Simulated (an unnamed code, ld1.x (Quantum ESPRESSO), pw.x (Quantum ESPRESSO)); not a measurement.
**potassium: does the PAW potential hold in the solid?**

| Quantity | Value |
| --- | --- |
| Element | potassium |
| Generator | ld1.x (Quantum ESPRESSO) 7.5 |
| Type | PAW |
| Functional | PBE |
| Relativity | scalar-relativistic |
| Frozen core | [Ne] |
| Valence charge | 9 |
| Reference configuration | 3s2 3p6 3d0.5 4s0.5 4p0 |
| Partial waves | 3s (bound): rcut 1.70, rcutus 2.10 bohr; 4s (bound): rcut 1.70, rcutus 2.10 bohr; 3p (bound): rcut 2.55, rcutus 2.95 bohr; 4p (bound, empty): rcut 2.55, rcutus 2.95 bohr; 3d (bound): rcut 3.75, rcutus 4.60 bohr; 3d channel at 0.8 Ry: rcut 3.75, rcutus 4.60 bohr |
| Local potential | all-electron potential smoothed inside 1.90 bohr (lloc = -2) |
| Core correction | Bessel-smoothed model core inside 2.05 bohr |
| Augmentation charge | PSQ, inside the norm-conserving radii |

Atomic tests: cutoffs needed: 12 Ry and 18 Ry (the cutoffs (Ry, on a coarse ladder) from which the occupation-weighted sum of valence levels, in a spherical-Bessel basis at the reference potential, stays within 10 and 1 mRy of its value at 400 Ry); ghost test: no extra level below or beside the all-electron valence levels (s, p, d, f tested) (spherical-Bessel basis up to 400 Ry, 20 bohr box); configuration tests: test run stopped at test 6 of 7 (negative rho), 1 before it not solved.

Crystal test: fcc K in pw.x 7.5, no spin, 9³ k-points, Fermi–Dirac smearing 0.01 Ry, cutoffs 40/320 Ry. The reference is all-electron LAPW (unnamed code) with the same functional, mesh and smearing; V0 and B0 come from Birch–Murnaghan fits to the pressures at five volumes. Errors are pseudo minus all-electron; Δ is the rms difference of the E(V) curves that follow from these fits, minima aligned, over ±6 % about the mean V0. Mesh and smearing are coarse, so the numbers serve the comparison and aren't converged zero-temperature values; the lattice is a test structure that the element need not adopt.

```
V (Å³/atom)  P all-electron (GPa)  P pseudo (GPa)
     70.778                  0.19            0.18
     72.640                  0.09            0.07
     74.503                 -0.01           -0.01
     76.366                 -0.09           -0.09
     78.228                 -0.16           -0.17
```

All-electron: a0 = 6.675 Å (V0 = 74.37 Å³/atom), B0 = 3.5 GPa.

Pseudopotential: mean pressure error (GPa): -0.01; a0 (Å): 6.671; a0 error (%): -0.07; B0 error (%): +0.2; Δ (meV/atom): 0.1. Atomic configuration tests: test run stopped at test 6 of 7 (negative rho), 1 before it not solved.

Q: At the middle volume, how do free energy and pressure move when the wave cutoff is lowered (ecutrho held at 320 Ry)?

A:

```json
{"cutoff (Ry)": "18", "shift of F (meV/atom)": "+17.7", "shift of P (GPa)": "-0.08"}
{"cutoff (Ry)": "24", "shift of F (meV/atom)": "+2.5", "shift of P (GPa)": "-0.03"}
{"cutoff (Ry)": "32", "shift of F (meV/atom)": "+0.7", "shift of P (GPa)": "-0.00"}
```

The run at the middle volume (35 k-points, 14 iterations) took about 42 s on one core of a shared host (Neoverse-V1, 32 threads, 247 GiB, load 23).
